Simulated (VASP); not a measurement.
# LiF in VASP: work function with PBEsol

Aim: the work function of LiF with PBEsol.

Everything below comes from runs of VASP 6.6.1. Logs are shortened: lines on timing, memory, paths and dates and some standing lists are left out, and cuts for length are marked.

## 1. The structure

The cell holds a slab with vacuum, 16 atoms: a = 2.827 Å, b = 3.998 Å, c = 23.894 Å, α = 90.00°, β = 90.00°, γ = 90.00°.

The cell was built by a generator and needn't be a form met in nature.

## 2. Work function, PBEsol

The input, INCAR:

```
SYSTEM = LiF
  PREC = Accurate
  ENCUT = 520
  EDIFF = 1E-7
  ISMEAR = 0
  SIGMA = 0.03
  LREAL = .FALSE.
  LASPH = .TRUE.
  NELM = 100
  ALGO = Fast
  ISIF = 2
  LWAVE = .FALSE.
  LCHARG = .TRUE.
  LDIPOL = .TRUE.
  IDIPOL = 3
  DIPOL = 0.5 0.5 0.500
  GGA = PS
  LVHAR = .TRUE.
  LVACPOTAV = .TRUE.
  KPAR = 4
```

The input, KPOINTS:

```
Automatic mesh
0
G
  9 7 1
  0 0 0
```

The input, POSCAR:

```
LiF                                     
1.0
    2.8268432400      0.0000000000      0.0000000000
    0.0000000000      3.9977600000      0.0000000000
    0.0000000000      0.0000000000     23.8939587700
  Li              F             
     8     8
Direct
     0.0000000000000000    0.0000000000000000    0.2984046943839296
     0.5000000000000000    0.5000000000000000    0.3475227925090628
     0.0000000000000000    0.0000000000000000    0.4121267608692117
     0.5000000000000000    0.5000000000000000    0.4693766408154650
     0.0000000000000000    0.0000000000000000    0.5306233591845351
     0.5000000000000000    0.5000000000000000    0.5878732391307883
     0.0000000000000000    0.0000000000000000    0.6524772074909372
     0.5000000000000000    0.5000000000000000    0.7015953056160705
     0.0000000000000000    0.5000000000000000    0.2932211021650633
     0.5000000000000000    0.0000000000000000    0.3503299999144568
     0.0000000000000000    0.5000000000000000    0.4108620882532982
     0.5000000000000000    0.0000000000000000    0.4701981627513713
     0.0000000000000000    0.5000000000000000    0.5298018372486286
     0.5000000000000000    0.0000000000000000    0.5891379117467018
     0.0000000000000000    0.5000000000000000    0.6496700000855433
     0.5000000000000000    0.0000000000000000    0.7067788978349369
```

Potentials or basis: VASP PAW PBE potentials, release 64 (Li_sv, F).

On the command line:

```bash
$ cat potpaw_PBE.64/Li_sv/POTCAR potpaw_PBE.64/F/POTCAR > POTCAR
$ mpirun -np 4 vasp_std > vasp.out
```

OUTCAR:

```text
SYSTEM = LiF
   PREC = Accurate
   ENCUT = 520
   EDIFF = 1E-7
   ISMEAR = 0
   LREAL = .FALSE.
   LASPH = .TRUE.
   NELM = 100
   ISIF = 2
   GGA = PS

 ion  position               nearest neighbor table
   1  0.000  0.000  0.298-  10 1.88  10 1.88   9 2.00   9 2.00
   2  0.500  0.500  0.348-   9 1.92   9 1.92  10 2.00  10 2.00  11 2.07  11 2.07
   3  0.000  0.000  0.412-  12 1.98  12 1.98  11 2.00  11 2.00  10 2.04  10 2.04
   4  0.500  0.500  0.469-  11 1.99  11 1.99  12 2.00  12 2.00  13 2.02  13 2.02
   5  0.000  0.000  0.531-  14 1.99  14 1.99  13 2.00  13 2.00  12 2.02  12 2.02
   6  0.500  0.500  0.588-  13 1.98  13 1.98  14 2.00  14 2.00  15 2.04  15 2.04
   7  0.000  0.000  0.652-  16 1.92  16 1.92  15 2.00  15 2.00  14 2.07  14 2.07
   8  0.500  0.500  0.702-  15 1.88  15 1.88  16 2.00  16 2.00
   9  0.000  0.500  0.293-   2 1.92   2 1.92   1 2.00   1 2.00
  10  0.500  0.000  0.350-   1 1.88   1 1.88   2 2.00   2 2.00   3 2.04   3 2.04
  11  0.000  0.500  0.411-   4 1.99   4 1.99   3 2.00   3 2.00   2 2.07   2 2.07
  12  0.500  0.000  0.470-   3 1.98   3 1.98   4 2.00   4 2.00   5 2.02   5 2.02
  13  0.000  0.500  0.530-   6 1.98   6 1.98   5 2.00   5 2.00   4 2.02   4 2.02
  14  0.500  0.000  0.589-   5 1.99   5 1.99   6 2.00   6 2.00   7 2.07   7 2.07
  15  0.000  0.500  0.650-   8 1.88   8 1.88   7 2.00   7 2.00   6 2.04   6 2.04
  16  0.500  0.000  0.707-   7 1.92   7 1.92   8 2.00   8 2.00

  LATTYP: Found a simple orthorhombic cell.
 ALAT       =     2.8268432400
 B/A-ratio  =     1.4142135451
 C/A-ratio  =     8.4525234480

  Lattice vectors:

 A1 = (   2.8268432400,   0.0000000000,   0.0000000000)
 A2 = (   0.0000000000,   3.9977600000,   0.0000000000)
 A3 = (   0.0000000000,   0.0000000000,  23.8939587700)

Analysis of symmetry for initial positions (statically):
=====================================================================
 Subroutine PRICEL returns:
 Original cell was already a primitive cell.

 Routine SETGRP: Setting up the symmetry group for a
 simple orthorhombic supercell.

 Subroutine GETGRP returns: Found  8 space group operations
 (whereof  4 operations were pure point group operations)
 out of a pool of  8 trial point group operations.

The static configuration has the point symmetry C_2v.
 The point group associated with its full space group is D_2h.

Analysis of symmetry for dynamics (positions and initial velocities):
=====================================================================
 Subroutine PRICEL returns:
 Original cell was already a primitive cell.

 Routine SETGRP: Setting up the symmetry group for a
 simple orthorhombic supercell.

 Subroutine GETGRP returns: Found  8 space group operations
 (whereof  4 operations were pure point group operations)
 out of a pool of  8 trial point group operations.

The dynamic configuration has the point symmetry C_2v.
 The point group associated with its full space group is D_2h.

 Subroutine INISYM returns: Found  8 space group operations
 (whereof  4 operations are pure point group operations),
 and found     1 'primitive' translations

----------------------------------------------------------------------------------------

                                     Primitive cell

  volume of cell :     270.0266

  direct lattice vectors                    reciprocal lattice vectors
     2.826843240  0.000000000  0.000000000     0.353751487  0.000000000  0.000000000
     0.000000000  3.997760000  0.000000000     0.000000000  0.250140078  0.000000000
     0.000000000  0.000000000 23.893958770     0.000000000  0.000000000  0.041851583

  length of vectors
     2.826843240  3.997760000 23.893958770     0.353751487  0.250140078  0.041851583

  position of ions in fractional coordinates (direct lattice)
     0.000000000  0.000000000  0.298404694
     0.500000000  0.500000000  0.347522793
     0.000000000  0.000000000  0.412126761
     0.500000000  0.500000000  0.469376641
     0.000000000  0.000000000  0.530623359
     0.500000000  0.500000000  0.587873239
[... 8 lines left out ...]
     0.000000000  0.500000000  0.649670000
     0.500000000  0.000000000  0.706778898

  ion indices of the primitive-cell ions
   primitive index   ion index
                 1           1
                 2           2
                 3           3
                 4           4
                 5           5
                 6           6
[... 8 lines left out ...]
                15          15
                16          16

----------------------------------------------------------------------------------------

 KPOINTS: Automatic mesh

Automatic generation of k-mesh.
 Grid dimensions read from file:
 generate k-points for:    9    7    1

 Generating k-lattice:

  Cartesian coordinates                     Fractional coordinates (reciprocal lattice)
     0.039305721  0.000000000  0.000000000     0.111111111  0.000000000  0.000000000
     0.000000000  0.035734297  0.000000000     0.000000000  0.142857143  0.000000000
     0.000000000  0.000000000  0.041851583     0.000000000  0.000000000  1.000000000

  Length of vectors
     0.039305721  0.035734297  0.041851583

  Shift w.r.t. Gamma in fractional coordinates (k-lattice)
     0.000000000  0.000000000  0.000000000

 Subroutine IBZKPT returns following result:
 ===========================================

 Found     20 irreducible k-points:

 Following reciprocal coordinates:
            Coordinates               Weight
  0.000000  0.000000  0.000000      1.000000
  0.111111  0.000000  0.000000      2.000000
  0.222222  0.000000  0.000000      2.000000
  0.333333  0.000000  0.000000      2.000000
  0.444444  0.000000  0.000000      2.000000
  0.000000  0.142857  0.000000      2.000000
[... 12 lines left out ...]
  0.333333  0.428571  0.000000      4.000000
  0.444444  0.428571  0.000000      4.000000
   k-points           NKPTS =     20   k-points in BZ     NKDIM =     20   number of bands    NBANDS=     49
   number of dos      NEDOS =    301   number of ions     NIONS =     16
   total plane-waves  NPLWV = 129600
   dimension x,y,z NGX =    24 NGY =   30 NGZ =  180
   dimension x,y,z NGXF=    48 NGYF=   60 NGZF=  360
   ions per type =               8   8
   NGX,Y,Z   is equivalent  to a cutoff of  14.11, 12.48, 12.52 a.u.
   NGXF,Y,Z  is equivalent  to a cutoff of  28.23, 24.95, 25.05 a.u.
 SYSTEM =  LiF
   PREC   = accura    normal or accurate (medium, high low for compatibility)
   ISTART =      0    job   : 0-new  1-cont  2-samecut
   ICHARG =      2    charge: 1-file 2-atom 10-const
   ISPIN  =      1    spin polarized calculation?
   LNONCOLLINEAR =      F non collinear calculations
   LSORBIT =      F    spin-orbit coupling
   LASPH  =      T    aspherical Exc in radial PAW
   ENCUT  =  520.0 eV  38.22 Ry    6.18 a.u.   5.26  7.43 44.43*2*pi/ulx,y,z
   NELM   =    100;   NELMIN=  2; NELMDL= -5     # of ELM steps
   EDIFF  = 0.1E-06   stopping-criterion for ELM
   LREAL  =      F    real-space projection
   EDIFFG = 0.1E-05   stopping-criterion for IOM
   NSW    =      0    number of steps for IOM
   IBRION =     -1    ionic relax: 0-MD 1-quasi-New 2-CG
   NFREE  =      0    steps in history (QN), initial steepest desc. (CG)
   ISIF   =      2    stress and relaxation
   ISYM   =      2    0-nonsym 1-usesym 2-fastsym
   POTIM  = 0.5000    time-step for ionic-motion
   TEBEG  =    0.0;   TEEND  =   0.0 temperature during run
   PSTRESS=    0.0 pullay stress
   NELECT =      80.0000    total number of electrons
   NUPDOWN=      -1.0000    fix difference up-down
   EMIN   =  10.00;   EMAX   =-10.00  energy-range for DOS
   EFERMI =   0.00;   METHOD = LEGACY
   ISMEAR =     0;   SIGMA  =   0.03  broadening in eV -4-tet -1-fermi 0-gaus
   EFERMI_NEDOS =   21; number of points for ismear=-14 and -15
   IALGO  =     68    algorithm
   IMIX   =      4    mixing-type and parameters
     AMIX     =   0.40;   BMIX     =  1.00
     AMIX_MAG =   1.60;   BMIX_MAG =  1.00
  volume/ion in A,a.u.               =      16.88       113.89
  Fermi-wavevector in a.u.,A,eV,Ry     =   1.091363  2.062377 16.205541  1.191074
  Thomas-Fermi vector in A             =   2.227607
   LORBIT       =      0    0 simple, 1 ext, 2 COOP (PROOUT), +10 PAW based schemes
   GGA     = PS    functional components
   LHFCALC =     F    Hartree Fock is set to
   AEXX    =    0.0000 exact exchange contribution
   IVDW    =     0    specifies the selected vdW correction
   LEPSILON=     F    determine dielectric tensor
   LRPA    =     F    only Hartree local field effects (RPA)
 non-spin polarized calculation
 RMM-DIIS sequential band-by-band and
 Gauss-broadening in eV      SIGMA  =   0.03
  energy-cutoff  :      520.00
  volume of cell :      270.03
 maximum number of plane-waves:      7312
 NGX is ok and might be reduce to    24
   NGX = 11   NGY = 15   NGZ = 89

 number of electron      79.9999957 magnetization

 dipolmoment           0.000000      0.000000      0.000000 electrons x Angstroem

 Free energy of the ion-electron system (eV)
  ---------------------------------------------------
  ext. energy  EPLUGINS =         0.00000000
  ---------------------------------------------------
  free energy    TOTEN  =       -77.63592524 eV

  energy without entropy =      -77.63592524  energy(sigma->0) =      -77.63592524

 E-fermi :  -3.6699     XC(G=0):  -5.3642

 val. band max:       -3.8764486165   @ k =   0.0000   0.0000   0.0000
 cond. band min:       2.3364115371   @ k =   0.0000   0.0000   0.0000
 fundamental gap:      6.2128601536
 Fermi energy:        -3.6699365837

 k-point     1 :       0.0000    0.0000    0.0000
  band No.  band energies     occupation
      1     -45.4415      2.00000
      2     -45.4414      2.00000
      3     -44.8387      2.00000
      4     -44.8332      2.00000
      5     -44.7136      2.00000
      6     -44.6789      2.00000
[... 41 lines left out ...]
     48       9.2967      0.00000
     49      10.3163      0.00000

 k-point     2 :       0.1111    0.0000    0.0000
  band No.  band energies     occupation
      1     -45.4388      2.00000
      2     -45.4388      2.00000
      3     -44.8353      2.00000
      4     -44.8303      2.00000
      5     -44.7106      2.00000
      6     -44.6777      2.00000
[... 41 lines left out ...]
     48      10.0839      0.00000
     49      10.3124      0.00000

 k-point     3 :       0.2222    0.0000    0.0000
  band No.  band energies     occupation
      1     -45.4322      2.00000
      2     -45.4321      2.00000
      3     -44.8267      2.00000
      4     -44.8231      2.00000
      5     -44.7027      2.00000
      6     -44.6755      2.00000
[... 41 lines left out ...]
     48      10.3183      0.00000
     49      10.4604      0.00000

 k-point     4 :       0.3333    0.0000    0.0000
  band No.  band energies     occupation
      1     -45.4246      2.00000
      2     -45.4246      2.00000
      3     -44.8168      2.00000
      4     -44.8148      2.00000
      5     -44.6924      2.00000
      6     -44.6743      2.00000
[... 769 lines left out ...]
     48       7.6032      0.00000
     49       7.6108      0.00000

 k-point    19 :       0.3333    0.4286    0.0000
  band No.  band energies     occupation
      1     -45.4232      2.00000
      2     -45.4232      2.00000
      3     -44.8134      2.00000
      4     -44.8130      2.00000
      5     -44.6850      2.00000
      6     -44.6810      2.00000
[... 41 lines left out ...]
     48       8.0898      0.00000
     49       8.6276      0.00000

 k-point    20 :       0.4444    0.4286    0.0000
  band No.  band energies     occupation
      1     -45.4185      2.00000
      2     -45.4185      2.00000
      3     -44.8085      2.00000
      4     -44.8084      2.00000
      5     -44.6790      2.00000
      6     -44.6776      2.00000
[... 41 lines left out ...]
     48       9.2248      0.00000
     49      10.4907      0.00000

------------------------ aborting loop because EDIFF is reached ----------------------------------------

  FORCE on cell =-STRESS in cart. coord.  units (eV):
  Direction    XX          YY          ZZ          XY          YZ          ZX
  --------------------------------------------------------------------------------------
  -------------------------------------------------------------------------------------
  Total        2.4668494     -3.7262939     -0.4658425      0.0000000      0.0000000      0.0000000
  in kB       14.6368180    -22.1096124     -2.7640322      0.0000000      0.0000000      0.0000000
  external PRESSURE =      -3.4122755 kB  Pullay stress =       0.0000000 kB

 VOLUME and BASIS-vectors are now :
 -----------------------------------------------------------------------------
  energy-cutoff  :      520.00
  volume of cell :      270.03
      direct lattice vectors                 reciprocal lattice vectors
     2.826843240  0.000000000  0.000000000     0.353751487  0.000000000  0.000000000
     0.000000000  3.997760000  0.000000000     0.000000000  0.250140078  0.000000000
     0.000000000  0.000000000 23.893958770     0.000000000  0.000000000  0.041851583

 POSITION                                       TOTAL-FORCE (eV/Angst)
 -----------------------------------------------------------------------------------
      0.00000      0.00000      7.13007         0.000000      0.000000     -0.000747
      1.41342      1.99888      8.30370         0.000000      0.000000     -0.000168
      0.00000      0.00000      9.84734         0.000000      0.000000      0.006431
      1.41342      1.99888     11.21527         0.000000      0.000000      0.002655
      0.00000      0.00000     12.67869         0.000000      0.000000     -0.002655
      1.41342      1.99888     14.04662         0.000000      0.000000     -0.006431
[... 8 lines left out ...]
      0.00000      1.99888     15.52319         0.000000      0.000000     -0.000767
      1.41342      0.00000     16.88775         0.000000      0.000000      0.002425
 -----------------------------------------------------------------------------------
    total drift:                                0.000000      0.000000      0.000000

  FREE ENERGIE OF THE ION-ELECTRON SYSTEM (eV)
  ---------------------------------------------------
  free  energy   TOTEN  =       -77.6359252403 eV

  energy  without entropy=      -77.6359252403  energy(sigma->0) =      -77.63592524

 vacuum level on the upper side and lower side of the slab         3.279         3.279
```

It took 1.9 min on 4 MPI ranks of Intel Xeon Platinum 8559C (Emerald Rapids), shared host; peak memory 0.46 GiB.

Results:

```
Free energy                            : -77.6359 eV
Largest force                          : 0.006 eV/Å
Band gap on the k mesh                 : 6.21 eV, direct
Ionisation potential of the upper face : 7.16 eV
```

Forces in eV/Å, atoms in the order of the input:
```
Li   0.000  0.000 -0.001
Li   0.000  0.000  0.000
Li   0.000  0.000  0.006
Li   0.000  0.000  0.003
Li   0.000  0.000 -0.003
Li   0.000  0.000 -0.006
Li   0.000  0.000  0.000
Li   0.000  0.000  0.001
F    0.000  0.000 -0.002
F    0.000  0.000  0.001
F    0.000  0.000  0.004
F    0.000  0.000 -0.002
F    0.000  0.000  0.002
F    0.000  0.000 -0.004
F    0.000  0.000 -0.001
F    0.000  0.000  0.002
```

Levels at points of the mesh, in eV from the valence-band top:
```tsv
k point	band 37	band 38	band 39	band 40	band 41	band 42	band 43	band 44
(0.00, 0.00, 0.00)	-0.69	-0.67	0.00	0.00	6.21	6.25	7.51	8.63
```

Caveat: the cutoff is under 1.25 times the usual one of these potentials, so pressure, stress and relaxed cells hold a basis-set (Pulay) error; the PAW data sets were made with another functional, which shifts forces and pressure a little. A hybrid or GW would open this gap; PBEsol tends to underestimate it.
